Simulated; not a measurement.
A crystal relaxed with r2SCAN has space group R-3m:H (No. 166) and a = 4.191 Å, c = 22.718 Å.

```json
{"atom": "Tl", "site": "3a", "x": "0.0000", "y": "0.0000", "z": "0.0000"}
{"atom": "Sb", "site": "3b", "x": "0.6667", "y": "0.3333", "z": "0.8333"}
{"atom": "Xx", "site": "6c", "x": "0.3333", "y": "0.6667", "z": "0.9039"}
```

The r2SCAN gap is direct at Γ: 0.04 eV. (With 0.02 eV of smearing so small a gap leaves both edges partly filled, and it could close between the points sampled.) LDA gives a direct gap of 0.07 eV at Γ–S₀ (0.05 of the way from Γ). (With 0.02 eV of smearing so small a gap leaves both edges partly filled, and it could close between the points sampled.) A second conduction valley, at F, lies only 23 meV higher, so their order isn't settled. Meshes: r2SCAN 8×8×8, LDA 8×8×8.

Q: Which element is Xx?
A. Te
B. Se
C. O
D. S

A: B. Xx is Se: TlSbSe2, ordered on the rocksalt lattice (R-3m) with 4 atoms a cell. Around Tl lie 6 Se at 3.26 Å; around Sb lie 6 Se at 2.90 Å; around Se lie 3 Sb at 2.90 Å and 3 Tl at 3.26 Å.

(Calculated; spin-unpolarised; the phase may be known or hypothetical.)

Spin-orbit coupling is left out; in compounds of Pb, Bi, Tl or Hg it can lower a gap by up to about 1 eV, split its edges or invert the bands.

Where an edge lies off the special points, it is a point of the mesh or the k point where a search put PBE's edge or least direct gap, reused for the other functionals, whose own edges may lie a little apart.

Wall time of the runs with 4 atoms in the input: LDA single point, 6.7 s; PBE band structure, 8.4 s; r2SCAN single point, 21 s; r2SCAN relaxation, 41 s; PBE relaxation, 53 s. They ran on 2 threads of Arm Neoverse V2. The times give a sense of scale, and aren't a controlled comparison. The hosts were shared, so the times are rough. The program was a development build.
